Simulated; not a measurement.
**C started on a N site next to N started in the widest void in zincblende AlN, 65 atoms, charge −1**

All numbers come from an electronic-structure code (PAW, plane waves, no spin–orbit coupling) at the single k point (¼, ¼, ¼) without its symmetry partners. The atoms were relaxed with PBEsol in a fixed cell; other functionals are single points on those atoms unless said otherwise. The valence top and gap of the host come from its small cell on a dense mesh, with the band extrema sought between the mesh points, lined up by the mean potential, PBEsol gap 3.19 eV, HSE06 gap 4.55 eV. The charge correction uses an assumed dielectric constant of 8.5.

Cell: a = 8.755 Å, b = 8.755 Å, c = 8.755 Å, α = 90.00°, β = 90.00°, γ = 90.00°.

Nearest atoms after relaxation, from the placed atom (for vacancies from the middle of the vacant sites): N at 1.44 Å, Al at 1.97 Å, Al at 1.97 Å, Al at 2.06 Å, Al at 2.07 Å, N at 3.12 Å, N at 3.12 Å, N at 3.15 Å.

Chemical potentials μ are those of reference phases of the elements at zero temperature by the same functional (the usual solids, diamond for C, grey Sn, and the molecules H2, N2, O2, F2, Cl2, Br2 and S8).

```csv
functional,E(defect) − E(host) − Σ nμ + q·E_VBM (eV),monopole (eV),alignment (eV),formation energy at E_F = VBM (eV),moment (μB),"wall time, shared host"
PBEsol,9.50,0.27,-0.09,9.68,1.0,82 s on 7 threads of Neoverse-V2 (relaxation)
HSE06,10.74,0.27,-0.08,10.93,1.0,4 min on 7 threads of Neoverse-V2
```

How does the monopole term follow by hand for this cubic cell?

q²·α·e²/(4πε₀)/(2εL) with the Madelung constant α = 2.837 and e²/4πε₀ = 14.40 eV·Å: 1 × 2.837 × 14.40 / (2 × 8.5 × 8.755) = 0.27 eV.

HSE06 one-electron levels near the gap (the ten most localised at most), from the host's valence top, not corrected for the charge's images:

```tsv
level (eV)	spin	filling	atoms sharing it	element of the atom with most weight
-0.28	down	1.00	29.4	spread
-0.22	down	1.00	29.9	spread
-0.14	down	1.00	28.5	spread
-0.06	up	1.00	31.9	spread
0.09	up	1.00	27.5	spread
0.34	down	1.00	15.4	C
1.87	up	1.00	6.4	N
2.12	up	1.00	5.9	C
2.32	down	1.00	6.0	C
4.09	down	0.00	5.2	N
```

All elements are taken at their own reference at once; growth conditions shift these energies, within the limits that competing phases set.

One k point and a cell of this size can leave errors of several tenths of an eV in such numbers.
